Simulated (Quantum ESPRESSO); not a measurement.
Runs of Quantum ESPRESSO 7.5 on PtS. The structure is hexagonal, space group P6_3mc (No. 186). The conventional cell has a = 4.091 Å, b = 4.091 Å, c = 6.700 Å, α = 90.00°, β = 90.00°, γ = 120.00°. Pt (site symmetry 3m) is surrounded by 4 S at 2.51 Å. S (site symmetry 3m) has 4 Pt at 2.51 Å as nearest neighbours. The cell comes from a database or a generator and needn't be the stable form of this composition.

| level | form of the LDA correlation | gap on the mesh (eV) | pressure (GPa) | moment (μB) | largest force (eV/Å) |
| --- | --- | --- | --- | --- | --- |
| LDA+U | PW92 | none | (b) | 0.00 | 0.22 |
| RPBE+U | - | none | (a) | 0.00 | 0.24 |
| revPBE+U | - | none | -12.2 | 0.00 | 0.24 |
| PBEsol+U | - | none | -17.3 | 0.00 | 0.22 |
| PW91+U | - | none | -13.6 | 0.00 | 0.23 |

Alike in all rows: task single point; potentials or basis PseudoDojo 0.4.1 SR LDA stringent; spin collinear, ferromagnetic start; Pt d U = 4 eV; cell as given; k mesh 5 × 5 × 3; cutoff (eV) 1034; smearing gaussian 0.05 eV.

Task: Estimate the missing entries.

Result: (a) -11.6; (b) -19.0.

Caveats: the potentials were made for another functional, which shifts forces and pressure (some runs).

A k mesh can miss the band edges, and the runs leave out spin-orbit coupling on Pt.

A gap of «none» marks a metal or a gap under the smearing width.

Runs at the PBE level aren't shown here.

Wall times with 4 atoms in the input: LDA+U single point, 51 s; PW91+U single point, 59 s; PBEsol+U single point, 60 s; RPBE+U single point, 65 s; revPBE+U single point, 69 s. They ran on 2 MPI ranks of Arm Neoverse V2. Launch command: `OMP_NUM_THREADS=1 mpirun -n 2 pw.x -nk 2 -in pw.in > pw.out`. Each time covers all that its run computed. The hosts were shared, so the times are rough.
